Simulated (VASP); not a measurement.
# TmH2 (Fm-3m) in VASP: single point with PBE+U

Aim: the single point of TmH2 with PBE+U.

Program: VASP 6.6.1. These are calculated values, not measurements. Logs are shortened: lines on timing, memory, paths and dates and some standing lists are left out, and cuts for length are marked.

## (1) The structure

Symmetry: Fm-3m, No. 225, cubic system. The conventional cell has a = 5.090 Å, b = 5.090 Å, c = 5.090 Å, α = 90.00°, β = 90.00°, γ = 90.00°. Around Tm (site symmetry m-3m) lie 8 H at 2.20 Å. Around H (site symmetry -43m) lie 4 Tm at 2.20 Å.

The cell comes from a database or a generator and needn't be the stable form of this composition.

## (2) Single point, PBE+U, collinear spin, typed start

Input file INCAR:

```
SYSTEM = TmH2
ALGO = Normal
EDIFF = 1E-6
ENCUT = 520
GGA = PE
ISIF = 2
ISMEAR = 0
ISPIN = 2
LASPH = .True.
LCHARG = .False.
LDAU = .True.
LDAUJ = 0 0
LDAUL = 3 -1
LDAUPRINT = 1
LDAUTYPE = 2
LDAUU = 6 0
LMAXMIX = 6
LORBIT = 11
LREAL = .False.
LWAVE = .False.
MAGMOM = 2 0 0
NBANDS = 24
NELM = 150
PREC = Accurate
SIGMA = 0.05
```

Input file KPOINTS:

```
k-points
0
Gamma
  5 5 5
  0 0 0
```

Input file POSCAR:

```
TmH2
1.0
    0.0000000000      2.5450036732      2.5450036732
    2.5450036732      0.0000000000      2.5450036732
    2.5450036732      2.5450036732      0.0000000000
Tm H
1 2
Direct
    0.0000000000      0.0000000000      0.0000000000
    0.2500000000      0.2500000000      0.2500000000
    0.7500000000      0.7500000000      0.7500000000
```

Potentials or basis: VASP PAW PBE potentials, release 64 (Tm, H).

Launch:

```sh
cat potpaw_PBE.64/Tm/POTCAR potpaw_PBE.64/H/POTCAR > POTCAR
mpirun -np 1 vasp_std > vasp.out
```

OUTCAR:

```text
SYSTEM = TmH2
   EDIFF = 1E-6
   ENCUT = 520
   GGA = PE
   ISIF = 2
   ISMEAR = 0
   ISPIN = 2
   LASPH = .True.
   LORBIT = 11
   LREAL = .False.
   NELM = 150
   PREC = Accurate

 ion  position               nearest neighbor table
   1  0.000  0.000  0.000-   3 2.20   3 2.20   3 2.20   2 2.20   3 2.20   2 2.20   2 2.20   2 2.20

   2  0.250  0.250  0.250-   1 2.20   1 2.20   1 2.20   1 2.20
   3  0.750  0.750  0.750-   1 2.20   1 2.20   1 2.20   1 2.20

  LATTYP: Found a face centered cubic cell.
 ALAT       =     5.0900073464

  Lattice vectors:

 A1 = (   0.0000000000,   2.5450036732,   2.5450036732)
 A2 = (   2.5450036732,   0.0000000000,   2.5450036732)
 A3 = (   2.5450036732,   2.5450036732,   0.0000000000)

Analysis of symmetry for initial positions (statically):
=====================================================================
 Subroutine PRICEL returns:
 Original cell was already a primitive cell.

 Routine SETGRP: Setting up the symmetry group for a
 face centered cubic supercell.

 Subroutine GETGRP returns: Found 48 space group operations
 (whereof 48 operations were pure point group operations)
 out of a pool of 48 trial point group operations.

The static configuration has the point symmetry O_h .

Analysis of symmetry for dynamics (positions and initial velocities):
=====================================================================
 Subroutine PRICEL returns:
 Original cell was already a primitive cell.

 Routine SETGRP: Setting up the symmetry group for a
 face centered cubic supercell.

 Subroutine GETGRP returns: Found 48 space group operations
 (whereof 48 operations were pure point group operations)
 out of a pool of 48 trial point group operations.

The dynamic configuration has the point symmetry O_h .

Analysis of structural, dynamic, and magnetic symmetry:
=====================================================================
 Subroutine PRICEL returns:
 Original cell was already a primitive cell.

 Routine SETGRP: Setting up the symmetry group for a
 face centered cubic supercell.

 Subroutine GETGRP returns: Found 48 space group operations
 (whereof 48 operations were pure point group operations)
 out of a pool of 48 trial point group operations.

The overall configuration has the point symmetry O_h .

 Subroutine INISYM returns: Found 48 space group operations
[... 164 lines left out ...]
  o =  0.9877  v =  0.6124  0.0000 -0.7906 -0.0000  0.0008 -0.0002  0.0006  0.0000  0.0000  0.0000  0.0000  0.0000  0.0000  0.0000      0.0000  0.0000  0.0000  0.0000  0.0000  0.0000  0.0000  0.0000  0.0000  0.0000  0.0000  0.0000  0.0000  0.0000
  o =  1.0023  v = -0.0000  1.0000  0.0000 -0.0000 -0.0000  0.0000 -0.0000  0.0000  0.0000  0.0000  0.0000  0.0000  0.0000  0.0000      0.0000  0.0000  0.0000  0.0000  0.0000  0.0000  0.0000  0.0000  0.0000  0.0000  0.0000  0.0000  0.0000  0.0000

 number of electron      24.9999995 magnetization       0.9852221

 Free energy of the ion-electron system (eV)
  ---------------------------------------------------
  ext. energy  EPLUGINS =         0.00000000
  ---------------------------------------------------
  free energy    TOTEN  =       -11.30785477 eV

  energy without entropy =      -11.30538679  energy(sigma->0) =      -11.30662078

 E-fermi :   1.7468     XC(G=0): -10.4986

 val. band max:        1.7191140499   @ k =  -0.4000   0.4000   0.0000
 cond. band min:       1.7639473566   @ k =  -0.4000   0.4000   0.0000
 fundamental gap:      0.0448333067
 Fermi energy:         1.7467953500

 spin component 1

 k-point     1 :       0.0000    0.0000    0.0000
  band No.  band energies     occupation
      1     -46.7288      1.00000
      2     -19.9326      1.00000
      3     -19.9326      1.00000
      4     -19.9326      1.00000
      5      -5.8772      1.00000
      6      -1.5618      1.00000
[... 259 lines left out ...]
     23      20.6017      0.00000
     24      21.9258      0.00000
 Fermi energy:         1.7467953500

 spin component 2

 k-point     1 :       0.0000    0.0000    0.0000
  band No.  band energies     occupation
      1     -46.2379      1.00000
      2     -19.6082      1.00000
      3     -19.6082      1.00000
      4     -19.6082      1.00000
      5      -6.0094      1.00000
      6       0.8848      1.00000
[... 259 lines left out ...]
     23      20.2184      0.00000
     24      22.0964      0.00000

------------------------ aborting loop because EDIFF is reached ----------------------------------------

  FORCE on cell =-STRESS in cart. coord.  units (eV):
  Direction    XX          YY          ZZ          XY          YZ          ZX
  --------------------------------------------------------------------------------------
  -------------------------------------------------------------------------------------
  Total        2.3068777      2.3068777      2.3068777      0.0000000      0.0000000     -0.0000000
  in kB      112.1088553    112.1088553    112.1088553      0.0000000      0.0000000     -0.0000000
  external PRESSURE =     112.1088553 kB  Pullay stress =       0.0000000 kB

 VOLUME and BASIS-vectors are now :
 -----------------------------------------------------------------------------
  energy-cutoff  :      520.00
  volume of cell :       32.97
      direct lattice vectors                 reciprocal lattice vectors
     0.000000000  2.545003673  2.545003673    -0.196463371  0.196463371  0.196463371
     2.545003673  0.000000000  2.545003673     0.196463371 -0.196463371  0.196463371
     2.545003673  2.545003673  0.000000000     0.196463371  0.196463371 -0.196463371

 POSITION                                       TOTAL-FORCE (eV/Angst)
 -----------------------------------------------------------------------------------
      0.00000      0.00000      0.00000         0.000000     -0.000000     -0.000000
      1.27250      1.27250      1.27250         0.000000      0.000000      0.000000
      3.81751      3.81751      3.81751        -0.000000     -0.000000     -0.000000
 -----------------------------------------------------------------------------------
    total drift:                               -0.000000     -0.000000     -0.000000

  FREE ENERGIE OF THE ION-ELECTRON SYSTEM (eV)
  ---------------------------------------------------
  free  energy   TOTEN  =       -11.3078547680 eV

  energy  without entropy=      -11.3053867936  energy(sigma->0) =      -11.30662078

 total charge

# of ion       s       p       d       f       tot
--------------------------------------------------
    1        2.116   6.067   0.411  12.677  21.271
    2        0.580   0.005   0.000   0.000   0.585
    3        0.580   0.005   0.000   0.000   0.585
--------------------------------------------------
tot          3.277   6.077   0.411  12.677  22.442

 magnetization (x)

# of ion       s       p       d       f       tot
--------------------------------------------------
    1       -0.004  -0.022  -0.036   1.165   1.102
    2        0.001  -0.001   0.000   0.000   0.000
    3        0.001  -0.001   0.000   0.000   0.000
--------------------------------------------------
tot         -0.002  -0.024  -0.036   1.165   1.102
```

Wall time 27 s (1 thread of Intel Xeon 6975P-C (Granite Rapids), shared host); peak memory 0.19 GiB.

Results:

* Free energy: -11.3079 eV
* Pressure: 11.2 GPa
* Band gap on the k mesh: none (metal or under the smearing width)
* Net moment: 0.99 μB per cell
* Site moments: Tm +1.10; H +0.00 μB
* Valence electrons inside the program's atomic spheres: Tm 21.27; H 0.58

Eigenvalues of the final occupation matrices:
```
    site  spin  trace                         eigenvalues
site 1 f     1   6.93  0.99 0.99 0.99 0.99 0.99 0.99 1.00
site 1 f     2   5.76  0.01 0.93 0.93 0.93 0.99 0.99 0.99
```

Caveat: the k mesh is coarse (spacing up to 0.43 Å⁻¹), so the values aren't converged; the magnetic or orbital state may not be the lowest; spin-orbit coupling is left out, which moves the levels of the heavy elements.
